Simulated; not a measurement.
SiF as a chair-type functionalised monolayer: a single-point calculation in a plane-wave code (HSE06). The cell was relaxed with r2SCAN and then strained (uniaxial +3.0 % along x, other directions held), with the atoms relaxed again with r2SCAN; k points keep the names of the unstrained zone.

```yaml
crystal:
  lattice:
    - [4.0457898954, 0.0, 0.0]
    - [-2.0228949477, 3.401705658, 0.0]
    - [0.0, 0.0, 31.2512]
  atoms:
    - { symbol: Si, position: [0.3320134391, 0.6640268783, 0.3310110922] }
    - { symbol: Si, position: [0.6679865609, 0.3359731217, 0.3089643328] }
    - { symbol: F, position: [0.3312639963, 0.6625279926, 0.3825228102] }
    - { symbol: F, position: [0.6687360037, 0.3374720074, 0.2574526148] }
  periodic: [true, true, false]
kpoints:
  mp_grid: { grid: [6, 6, 1] }
  band_path:
    path: [[0.0, 0.0, 0.0], [0.5, 0.0, 0.0], [0.3333333333, 0.3333333333, 0.0]]
    npoints: 1
hamiltonian:
  xc: hse06
scf:
  occupations: { method: fixed }
  n_extra_bands: 5
output:
  forces: true
  stress: true
  eigenvalues: true
```

Some lines of the output have been replaced by numbered gaps.
```
Functional definition: HSE06
Crystal: 4 atoms, lattice volume = 430.097 Å³
Basis set: ecut = 420 eV, 8469 PW (Γ)
Bands: 16, of which v1, the nominal top of the filled ones, is band 11 counted from 1 (10 counted from 0)
Symmetry: 4 space group operations
Space group: C2/m (ITA 12)
k-points: 13 of 36
Exchange kernel: α = 0.2500, screened, ω = 0.2079 Å⁻¹, Wigner–Seitz truncation, v(0) = 1046.7701 eV·Å³, q-mesh 6×6×1
hybrid outer 1: dexx = +9.230e-3 eV, tail = 1.03e-5 eV
hybrid outer 2: dexx = +3.426e-7 eV, tail = 8.53e-9 eV, Δε = 2.16e-3 eV, ΔF = 1.61e-2 eV/Å
hybrid outer 3: dexx = +1.486e-10 eV, tail = 3.21e-10 eV, Δε = 3.82e-5 eV, ΔF = 3.59e-4 eV/Å
Free energy (F): -2890.126264 eV
[1]
--- Per-component energies (eV) ---
  E_band       = -374.778340
  E_kinetic    = 499.494984
  E_local      = -20573.851103
  E_nonlocal   = 193.037106
  E_hartree    = 9992.014319
  E_xc         = -216.945480
  E_vxc        = -237.720000
  E_exx        = -64.559428
  E_paw        = -1415.338048
  E_vpaw       = -110.653098
  E_ewald      = 8696.195894
  E_core_change = -0.178628
--- Forces (eV/Å), atoms counted from 1 ---
[2]
--- 2D stress c σ (N/m, compression-positive) ---
       -1.466611       0.000000       0.000000
        0.000000      -0.190491       0.000000
        0.000000       0.000000       0.000000
  P = ½ c Tr σ = -0.8286 N/m
--- Band table (eV; the first three rows and the last of 13) ---
[3]
```

The rows of the band table are 0: (0, 0, 0) = Γ, 1: (0, 1/6, 0), 2: (0, 1/3, 0), 12: (-1/2, 1/6, 0).

Q: Give the withheld lines. They hold the forces, the Fermi energy and the band table.

A:
```
[1]
Fermi energy:    -6.870081 eV
[2]
  atom   1  Si      0.00000      0.00378      0.06753
  atom   2  Si      0.00000    -0.00378    -0.06753
  atom   3  F       0.00000    -0.00530    -0.07485
  atom   4  F       0.00000      0.00530      0.07485
[3]
  k-point 0: bands = […, -13.3871, -13.3605, -13.2470, -13.2337, -7.0520, -6.8701, -5.4277, -2.4496, -2.4301, -2.0003, …]
  k-point 1: bands = […, -13.4951, -13.4370, -13.2584, -13.1075, -8.5270, -7.4992, -4.7328, -2.9493, -1.3243, -0.6480, …]
  k-point 2: bands = […, -13.7698, -13.5316, -13.2864, -12.8279, -10.5847, -8.1128, -4.5047, -2.8689, 0.4422, 0.8711, …]
  k-point 12: bands = […, -13.8806, -13.6322, -13.3487, -12.5510, -11.3359, -8.9892, -2.9972, -1.7814, -0.4174, 1.2113, …]
```
Only the leading digits can be foreseen; the rest is this run's record.

The HSE06 gap is direct at Γ: 1.44 eV. The gap is the least over the mesh and the extra points. The mean in-plane stress at these positions is -0.8 N/m, compression counted positive. The stress of a hybrid is loosely converged here. The largest force is 0.08 eV/Å.

Run as `dft run input.yaml --threads 4 --pin off --max-ram 5529MiB --backend cpu --events-out ev --progress --plain --runs-dir out`.

Q: It ran on 4 threads of Arm Neoverse V1 (shared host), load about 0.7 per core. About how long did it take, and how much host memory at the peak?

A: About 5.2 min, with a peak of 4.2 GiB.

No spin polarisation and no zero-point or thermal motion; the cell was built from a prototype and may be hypothetical.

The meshes of the hybrids are coarse, so their gaps aren't converged to the digits shown.
